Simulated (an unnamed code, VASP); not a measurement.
One calculation of SrTe, two programs

Contents of POSCAR:

```
SrTe
1.0
    0.0000000000      3.5274157162      3.5274157162
    3.5274157162      0.0000000000      3.5274157162
    3.5274157162      3.5274157162      0.0000000000
Sr Te
1 1
Direct
    0.0000000000      0.0000000000      0.0000000000
    0.2500000000      0.2500000000      0.2500000000
```

Contents of INCAR.step1:

```
ALGO = Normal
EDIFF = 1E-4
ENCUT = 520
GGA = PE
ISMEAR = 0
LASPH = T
LCHARG = F
LREAL = F
LWAVE = T
NBANDS = 15
NELM = 100
PREC = Accurate
SIGMA = 0.01
```

Contents of INCAR.step2:

```
ALGO = Normal
EDIFF = 1E-6
ENCUT = 520
ISIF = 2
ISMEAR = 0
ISTART = 1
LASPH = T
LCHARG = F
LMIXTAU = T
LREAL = F
LWAVE = F
METAGGA = R2SCAN
NBANDS = 15
NELM = 100
PREC = Accurate
SIGMA = 0.01
```

File KPOINTS:

```
k-points
0
Gamma
  6 6 6
```

Input for the unnamed code:

```yaml
crystal:
  lattice:
    - [0.0, 3.5274157162, 3.5274157162]
    - [3.5274157162, 0.0, 3.5274157162]
    - [3.5274157162, 3.5274157162, 0.0]
  atoms:
    - { symbol: Sr, position: [0.0, 0.0, 0.0] }
    - { symbol: Te, position: [0.25, 0.25, 0.25] }
kpoints:
  mp_grid: { grid: [6, 6, 6] }
  band_path:
    path:
      - [0.0, 0.0, 0.0]
      - [-0.5, -0.5, 0.0]
      - [-0.375, -0.375, 0.25]
      - [-0.375, 0.0, 0.375]
      - [0.0, 0.0, 0.5]
      - [-0.5, -0.25, 0.25]
      - [0.0, 0.5, 0.5]
    npoints: 1
hamiltonian:
  xc: r2scan
scf:
  occupations: { method: fixed }
  n_extra_bands: 4
output:
  forces: true
  stress: true
  eigenvalues: true
```

Change from the starting cell: hydrostatic strain -5.3%.

Alike in both runs: task single point; functional r2SCAN; k mesh 6 × 6 × 6; no spin polarisation.

|  | VASP | unnamed code |
| --- | --- | --- |
| version | VASP 6.6.1 | unnamed code |
| potentials or method | VASP PAW PBE potentials, release 64 (Sr_sv, Te) | plane waves, PAW |
| plane-wave cutoff (eV) | 520 | 500 |
| occupations | gaussian, width 0.01 eV | fixed |
| valence electrons in the cell | 16 | 26 |

|  | VASP | unnamed code | unnamed code less VASP |
| --- | --- | --- | --- |
| gap on the k mesh at the Fermi level (eV) | 3.33 | 3.35 | +0.014 |
| pressure (GPa) | 5.3 | 5.2 | -0.10 |

The two sets of potentials don't hold the same shells in valence.

Caveats: the PAW data sets were made with another functional, which shifts forces and pressure a little (VASP); spin-orbit coupling is left out, which moves the levels of the heavy elements. A k mesh can miss the band edges.

Time and hardware:

- unnamed code: 2.6 s of wall time on 4 threads of an Arm Neoverse V1, started by `dft run input.yaml --threads 4 --pin off --max-ram 3686MiB --backend cpu --events-out ev --progress --plain --runs-dir out`.

Each time is that of a single run on a host shared with other jobs, which can slow it. A time includes anything else that the run computed. The unnamed code was a development build.
